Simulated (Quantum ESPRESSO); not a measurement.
## NbW: equation of state with PBE

The system is NbW.

```
Nb W
1.0
     0.00000    2.67328    2.67328
     2.67328    0.00000    2.67328
     2.67328    2.67328    0.00000
Nb W
1 1
Direct
  0.00000 0.00000 0.00000
  0.50000 0.50000 0.50000
```

The cell was built by a generator and needn't be a form met in nature.

- Program: Quantum ESPRESSO 7.5
- Task: equation of state
- Functional: PBE
- Potentials or basis: SSSP 1.3 efficiency PBE
- Cutoff: 748 eV
- Density cutoff: 5987 eV
- k mesh: 9 × 9 × 9
- Occupations: fermi-dirac, width 0.05 eV
- Spin: no spin polarisation
- Mixing beta: 0.5
- Most SCF iterations: 120
- SCF threshold: 4e-10 Ry

The equilibrium volume is 19.25 Å³/atom and the bulk modulus is 171 GPa. The pressure derivative of the bulk modulus is 4.1.

Energy against volume, from the lowest point:
```tsv
volume (Å³/atom)	energy (meV/atom)
17.958	51.47
18.340	24.32
18.722	7.48
19.104	0.00
19.487	0.92
19.869	9.45
20.251	24.85
```

All runs of the series together: 5 min on 1 thread of Arm Neoverse V1, with other jobs on the host.

Spin-orbit coupling is left out, which matters for the levels of W.
